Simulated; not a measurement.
Time and memory for BaBiO3

```yaml
crystal:
  lattice:
    - [5.3102800018, -3.0661, 0.0]
    - [5.3102800018, 3.0661, 0.0]
    - [-3.5818286711, 0.0, 5.0423552903]
  atoms:
    - { symbol: Ba, position: [0.2492828431, 0.2492828431, 0.7410585884] }
    - { symbol: Ba, position: [0.7507171569, 0.7507171569, 0.2589414116] }
    - { symbol: Bi, position: [0.0, 0.0, 0.0] }
    - { symbol: Bi, position: [0.5, 0.5, 0.5] }
    - { symbol: O, position: [0.2592983759, 0.2592983759, 0.1785546876] }
    - { symbol: O, position: [0.7407016241, 0.7407016241, 0.8214453124] }
    - { symbol: O, position: [0.6986605892, 0.2114276228, 0.6948817488] }
    - { symbol: O, position: [0.7885723772, 0.3013394108, 0.3051182512] }
    - { symbol: O, position: [0.3013394108, 0.7885723772, 0.3051182512] }
    - { symbol: O, position: [0.2114276228, 0.6986605892, 0.6948817488] }
kpoints:
  mp_grid: { grid: [9, 9, 9] }
scf:
  occupations: { method: fermi_dirac, width: 0.05 }
hamiltonian:
  xc: r2scan
  pseudopotentials: { kind: paw }
output:
  forces: true
  stress: true
  populations: true
  efg:
    quadrupole_moments_barn: { Ba: 0.236, Bi: -0.516, O: -0.02558 }
    contact_densities: true
```

```sh
dft run input.yaml --threads 4 --pin off --max-ram 10240MiB --backend cpu --events-out ev --progress --plain --runs-dir out
```

It runs on 4 threads of Intel Xeon 6975P-C (Granite Rapids) (x86_64; 48 cores open to the job, memory cap 10.0 GiB, no GPU), a shared host with a load of 0.3 a core.

**Question.** Estimate the wall time and the peak memory.

**Answer.** About 33 s of wall time (2.1 min of CPU time) and 2.1 GiB. The run holds 86 valence electrons in 53 bands, about 4183 plane waves a k-point and 205 irreducible k-points, and took 8 SCF iterations. Times on a shared host vary by tens of per cent.
